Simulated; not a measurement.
Crystal: SnS.

```
Sn S
1.0
     1.85431   -2.65031    0.00000
     1.85431    2.65031    0.00000
     0.00000    0.00000    5.19418
Sn S
1 1
Direct
  0.00000 0.00000 0.00000
  0.50000 0.50000 0.50000
```

The cell was built by a generator and needn't be a form met in nature.

Base run:

| Item | Value |
| --- | --- |
| Program | unnamed code |
| Functional | PBE |
| Potentials or basis | built-in PAW |
| Cutoff | 420 eV (not typed: the program's choice for these potentials) |
| k mesh | 9 × 9 × 5 |
| Occupations | fermi-dirac, width 0.05 eV |
| Spin | no spin polarisation |

Its results: band gap on the k mesh none (metal or under the smearing width); pressure -5.7 GPa.

Task: After a change of settings the same cell gave: band gap on the k mesh none (metal or under the smearing width); pressure -9.7 GPa. Which change was it?
A. functional from PBE to LDA
B. k mesh from 9 × 9 × 5 to 7 × 7 × 4; spin from no spin polarisation to spin-orbit coupling, no magnetisation; potential files from those of the base run to others of the same set
C. occupations from fermi-dirac, width 0.05 eV to gaussian, width 0.011 eV

Result: A.

LDA binds more tightly than PBE, so the same cell stands under less pressure.

Caveats: spin-orbit coupling is left out, which moves the levels of the heavy elements; the PAW data sets come from PBE, with cores solved anew for the run's functional, which leaves a small shift of forces and pressure (some runs).

Wall times with 2 atoms in the input: PBE single point, 2 s; PBE band structure, 3.1 s; LDA band structure, 4.3 s; PBE band structure with spin-orbit coupling, 18 s. They ran on 2 threads of Arm Neoverse V2. Launch command: `dft run input.yaml --threads 2 --pin off --max-ram 5632MiB --backend cpu --events-out ev --progress --plain --runs-dir out`. Each time covers all that its run computed. The hosts were shared with other jobs. The program was a development build.
